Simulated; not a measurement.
Theory: DFT PBE, scalar-relativistic, plane waves, PAW. All cells share a 420 eV cutoff and Γ-centred k meshes spaced at most about 0.3 Å⁻¹ (about 0.25 or finer for metals, 2π included). No spin polarisation.

These are static total energies at zero pressure.

Problem. Which of these relaxed structures of Ga2PdS2 is the lowest in energy?
A.

```xyz
5
Lattice="4.3060 0.0000 0.0000 0.0000 3.8174 3.2692 0.0000 -3.8174 3.2692" Properties=species:S:1:pos:R:3 pbc="T T T"
Ga    0.0000   -1.5385    4.7582
Ga    0.0000    1.5385    4.7582
Pd    0.0000    0.0000    2.6798
S     2.1530    0.0000    3.8916
S     0.0000    0.0000    0.1664
```

B.

```xyz
10
Lattice="4.7713 0.0000 0.0000 0.0000 7.2229 0.0000 0.0000 0.0000 6.2457" Properties=species:S:1:pos:R:3 pbc="T T T"
Ga    0.0000    1.6598    5.5784
Ga    0.0000    5.5631    5.5784
Ga    2.3856    5.2712    0.6673
Ga    2.3856    1.9517    0.6673
Pd    0.0000    0.0000    1.4343
Pd    2.3856    3.6114    4.8114
S     0.0000    3.6114    4.2765
S     2.3856    0.0000    1.9692
S     0.0000    0.0000    3.9884
S     2.3856    3.6114    2.2573
```

C.

```xyz
5
Lattice="-1.7106 1.7106 8.4463 1.7106 -1.7106 8.4463 1.7106 1.7106 -8.4463" Properties=species:S:1:pos:R:3 pbc="T T T"
Ga    0.0000    0.0000   10.0014
Ga    0.0000    0.0000    6.8911
Pd    0.0000    0.0000    0.0000
S     0.0000    0.0000    2.4143
S     0.0000    0.0000   14.4783
```

D.

```xyz
10
Lattice="7.2633 0.0000 0.0000 0.0000 7.2633 0.0000 0.0000 0.0000 3.6383" Properties=species:S:1:pos:R:3 pbc="T T T"
Ga    0.8718    4.5034    1.8192
Ga    2.7599    0.8718    1.8192
Ga    6.3915    2.7599    1.8192
Ga    4.5034    6.3915    1.8192
Pd    0.0000    0.0000    0.0000
Pd    3.6316    3.6316    0.0000
S     1.8794    5.5110    0.0000
S     1.7522    1.8794    0.0000
S     5.3839    1.7522    0.0000
S     5.5110    5.3839    0.0000
```

Solution. C. The next of these, B, lies 49 meV/atom higher. Forms: C I4/mmm; B Pmmn; D P4/mbm; A Amm2. Counting S atoms around Ga and Pd (those within 1.25 times the shortest such distance or 1.15 times the sum of covalent radii, 1.27 where that leaves under three): C has Ga 4, Pd 2; B has Ga 2, Pd 3; D has Ga 2, Pd 4; A has Ga 4, Pd 3. All come from invented guesses. The lowest form computed isn't among them: it has space group P-1 (No. 2), 21.5 Å³/atom and lies 181 meV/atom below the best shown.

For metals, differences of a few meV/atom aren't resolved. No dispersion correction is applied, so the spacing and binding between layers, chains or molecules are poorly described (I4/mmm), and this can change margins and order among such cells. Cells relaxed within their symmetry can be saddle points. Some structure types and database cells were kept out of the candidates from the start, so a known form may be missing.
